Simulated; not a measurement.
# Two states of FePF$_{2}$

```xyz
4
Lattice="3.0954 0.0602 -0.0398 -1.4955 2.5857 -0.0301 -1.6114 0.7242 6.3910" Properties=species:S:1:pos:R:3 pbc="T T T"
P    -0.0961    3.3618    6.3058
F    -1.5978    2.4115    1.9655
F     1.5077    0.8405    4.1671
Fe    0.0274    1.8623    3.1303
```

Level: PBE, with U_eff = 6.1 eV on Fe d (all-electron-ortho-atomic projectors); 420 eV; 7×7×3 (shifted by 0.5, 0, 0.5 steps) mesh; fermi-dirac occupations (width 0.1 eV); the program, fixed geometry.

State A: no moments (no spin polarisation). State B: Fe4 up (collinear spin).

Task: Which state is lower, and how do they differ?

Result: State B is lower by 492.7 meV an atom at zero smearing; in free energy at this smearing B lies -490.5 meV an atom from A.

```json
{"state": "A", "free energy (meV/atom)": "490.5", "largest moment in a small sphere (μB)": "0.00", "net moment (μB/cell)": "0.00", "gap on mesh (eV)": "metal", "pressure (GPa)": "8.1", "largest force (eV/Å)": "2.75"}
{"state": "B", "free energy (meV/atom)": "0.0", "largest moment in a small sphere (μB)": "3.08", "net moment (μB/cell)": "3.73", "gap on mesh (eV)": "metal", "pressure (GPa)": "18.1", "largest force (eV/Å)": "2.64"}
```

Origin: a cell with some sites substituted, so it need not be a known compound. Caveats: another magnetic order, which this cell may not hold, can open a gap; the k mesh is coarse if the cell is a metal; atoms or cell far from equilibrium; odd electron count without spin polarisation, so a magnetic state may lie lower.

Cost: of two timed runs behind this (inputs of 4 atoms), the shorter took 49 s of wall time and the longer 88 s, on one thread (processor not recorded). The program was a development build.
